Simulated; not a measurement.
Ribbons are cut from the relaxed BP monolayer (P-6m2, bond 1.86 Å, gap on the mesh 0.90 eV); N counts dimer lines (armchair) or zigzag chains, and the edge energy is per length, the mean of both edges over the sheet.

Level of theory: DFT PBE, scalar-relativistic, plane waves, PAW.

Cutoff 420 eV, Gaussian smearing of 0.05 eV, energies at zero smearing, symmetry of each start kept, collinear spin where a moment is listed.

```csv
start,atoms,k mesh,edge energy (eV/Å),period (Å),gap on the mesh (eV),size of the moment (μB per cell),highest filled level or Fermi level under vacuum (eV)
"zigzag, N = 4, edge spins started parallel",8,1×1×17,0.584,3.195,0,0.71,-
"zigzag, N = 4, edge spins started opposed",8,1×1×17,0.584,3.195,0,0.71,-
"armchair, N = 7",14,1×1×6,0.441,5.509,1.06,-,5.33
```

A dash: not computed, or not clear enough to read.

Edges run without spin may have a lower magnetic state.

Run times: 4 timed runs behind this (PBE cell relaxation; inputs of 2 to 14 atoms) took 3.8 to 67 s of wall time each, on 4 threads of various AMD EPYC and Arm Neoverse processors. The hosts were shared, and the program was a development build.
